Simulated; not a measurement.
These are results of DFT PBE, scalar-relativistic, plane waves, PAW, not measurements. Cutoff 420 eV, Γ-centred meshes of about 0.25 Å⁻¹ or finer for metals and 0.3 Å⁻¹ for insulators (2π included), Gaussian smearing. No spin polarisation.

A search over trial structures of SnBi5O2 gave this relaxed cell.

```
Sn Bi O
1.0
     3.44662    1.98991    5.30559
    -3.44662    1.98991    5.30559
     0.00000   -3.97982    5.30559
Sn Bi O
1 5 2
Direct
  0.00000 0.00000 0.00000
  0.00000 0.00000 0.50000
  0.50000 0.00000 0.00000
  0.00000 0.50000 0.00000
  0.39213 0.39213 0.39213
  0.60787 0.60787 0.60787
  0.25213 0.25213 0.25213
  0.74787 0.74787 0.74787
```

Wave vectors count in units of this cell's reciprocal vectors.

Problem. Is this structure dynamically stable, and if not, what does it turn into?

Solution. No. The phonons at Γ go imaginary, to 58i cm⁻¹ at q = (0.00, 0.00, 0.00). (Phonon run: 6×6×6 k mesh, Gaussian smearing of 0.10 eV.) With atoms moved at random and symmetry off, it falls by 107 meV/atom into C2 (No. 5). Conventional cell: a = 10.697 Å, b = 6.857 Å, c = 6.735 Å, β = 114.0°. Around Sn lie 8 Bi at 3.17–3.38 Å, 2 O at 3.65 Å and 2 O at 4.00 Å; Bi on a site of symmetry 2 has 2 O at 2.41 Å, 2 Bi at 3.36 Å, 2 Sn at 3.38 Å and 4 Bi at 3.70–3.85 Å; Bi on a site of symmetry 1 is surrounded by 2 O at 2.39–2.47 Å, 2 Sn at 3.17–3.28 Å and 7 Bi at 3.39–3.89 Å; O has 4 Bi at 2.39–2.47 Å, 1 Sn at 3.65 Å, 1 Bi at 3.93 Å and 1 Sn at 4.00 Å; 1 more site not described.

```
CELL_PARAMETERS angstrom
5.34831 -3.42866 0.00000
5.34831 3.42866 0.00000
-2.74175 0.00000 6.15214
ATOMIC_POSITIONS crystal
Sn 0.93519 0.06481 0.50000
Bi 0.97293 0.02707 0.00000
Bi 0.47934 0.96341 0.48087
Bi 0.03659 0.52066 0.51913
Bi 0.59580 0.50847 0.80495
Bi 0.49153 0.40420 0.19505
O 0.75810 0.76574 0.75831
O 0.23426 0.24190 0.24169
```

These runs have no spin–orbit coupling, which can matter for Bi. An odd number of electrons in the primitive cell allows no gap without spin; a larger cell or a magnetic state could open one. The cell is a metal run without spin; a magnetic state may lie lower. Phonons of metals hang on the k mesh and the smearing.

Wall times, where recorded: PBE cell relaxation (2 runs, 8 atoms), 94 s to 5.9 min each on one thread; PBE phonon run, 3.9 min on 3 threads. They ran on Intel Xeon 6975P-C (Granite Rapids). Launch command of the longest: `dft run input.yaml --threads 1 --pin off --max-ram 2560MiB --backend cpu --events-out ev --progress --plain --runs-dir out`. This isn't a like-for-like benchmark. The hosts were shared, and the program was a development build.
